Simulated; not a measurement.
# WO2 at a changed volume: Coordination and ¹⁷O quadrupole coupling

Cell: a diffraction structure from the COD, relaxed with PBE at fixed cell and then changed (volume scaled by 0.94, ions relaxed).

Space group P2_1/c (No. 14); a = 5.4499, b = 4.7986, c = 5.5488 Å, β = 120.44°.

| site | Wyckoff | site symmetry | x | y | z |
| --- | --- | --- | --- | --- | --- |
| W | 4e | 1 | 0.7685 | 0.0080 | 0.7834 |
| O5 | 4e | 1 | 0.8731 | 0.8027 | 0.1327 |
| O9 | 4e | 1 | 0.6199 | 0.3216 | 0.8965 |

One atom of each set is listed.

Method: Kohn–Sham DFT, PBE, plane waves and PAW, scalar-relativistic, collinear spin, 420 eV cutoff, Γ-centred 8×8×8 k-points, Fermi–Dirac smearing 0.05 eV. Start moments as typed (μB): 2 on each W, none on the rest.

Q(¹⁷O) = -25.58 mb.

Q: Order the O environments from the weakest to the strongest quadrupole coupling.
A. O5: 3 W at 1.93–1.98 Å; also 1 W at 3.15 Å
B. O9: 3 W at 1.96–2.04 Å; also 1 W at 3.28 Å

A: B (1.37 MHz, η = 0.75), A (1.81 MHz, η = 0.53).

At O9 V_zz stands upright on the plane through its three neighbours (within 4°).

With no gap above 0.1 eV, as in a metal, the gradients converge slowly in k; expect changes of a tenth or more on a denser mesh. Without spin–orbit coupling the gradients at and beside W can be off by some per cent, at some sites by more. At this changed cell the PBE pressure is 25 GPa. The start moments die out, and the run ends without spin.

The run behind this (12 atoms in its input) took 4.3 min (wall time) on 4 threads of Arm Neoverse V2, with a peak memory of 2.5 GiB. Command: `dft run input.yaml --threads 4 --pin off --max-ram 8192MiB --backend cpu --events-out ev --progress --plain --runs-dir out`. The host was shared, so the time is rough. The program was a development build.
